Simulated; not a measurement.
Theory: DFT PBE, scalar-relativistic, plane waves, PAW. Settings: cutoff 420 eV, Γ-centred meshes spaced at most about 0.3 Å⁻¹, and about 0.25 Å⁻¹ or finer for metals (2π included), Gaussian smearing. No spin polarisation.

Each guess is relaxed in cell and atoms at zero pressure, on a coarse mesh first where it starts far from rest and then on a converged one. The steps can't lower the symmetry of the start, but it can rise. Energies are static (0 K, no zero-point motion).

Two unrelaxed guesses for Ge3Te2S:

A.

Space group R-3m:H (No. 166). a = 6.945 Å, b = 6.945 Å, c = 13.386 Å, α = 90.00°, β = 90.00°, γ = 120.00°
| atom | site | symmetry | x | y | z |
| --- | --- | --- | --- | --- | --- |
| Ge | 9d | .2/m | 0.1667 | 0.3333 | 0.8333 |
| Te | 6c | 3m | 0.3333 | 0.6667 | 0.8178 |
| S | 3a | -3m | 0.0000 | 0.0000 | 0.0000 |

B.

Space group P6/mmm (No. 191). a = 6.725 Å, b = 6.725 Å, c = 4.563 Å, α = 90.00°, β = 90.00°, γ = 120.00°
```
atom  site  symmetry       x       y       z
  Ge    3g       mmm  0.5000  0.0000  0.5000
  Te    2d      -6m2  0.3333  0.6667  0.5000
   S    1b     6/mmm  0.0000  0.0000  0.5000
```

Question: Do they relax into the same structure? If not, which is lower?

Answer: No. A ends lower, by 0.58 eV/atom. A: R-3m at 31.1 Å³/atom → R-3m at 24.7 Å³/atom; B: P6/mmm at 29.8 Å³/atom → P6/mmm at 39.9 Å³/atom. Counting Ge or Te atoms around S (for each partner element, those within 1.25 times its shortest distance or 1.15 times the sum of covalent radii, where it is the nearest in units of that sum or under 1.3; a plus sign parts groups by distance over the sum of covalent radii; the shortest distance is added where it exceeds 1.18 times the sum of covalent radii), the end of A has S 6 from 2.7 Å and the end of B has S 6+12 from 5.0 Å. The end of B holds Te–Te chains (shortest 2.79 Å); in the end of A the shortest Te–Te distance is 3.14 Å, near bonding range too. End of A. Conventional cell: a = 6.765 Å, c = 11.229 Å. Around Ge lie 2 S at 2.70 Å and 2 Te at 2.92 Å; Te has 3 Ge at 2.92 Å and 1 Te at 3.14 Å; S is surrounded by 6 Ge at 2.70 Å. End of B. Conventional cell: a = 9.952 Å, c = 2.791 Å. Ge has 2 Ge at 2.79 Å and 2 Te at 2.87 Å; around Te lie 2 Te at 2.79 Å and 3 Ge at 2.87 Å; S has 2 S at 2.79 Å.

Ends held by symmetry can be saddle points. Neither end is the lowest form computed: that has space group P-4m2 (No. 115) and lies 92 meV/atom below the better end. Even the lowest of the cells shown lies +0.22 eV/atom against the elements. Spin–orbit coupling, which can matter for Te, is left out. Some candidate types were left out of the draw beforehand, so a known form may be missing.
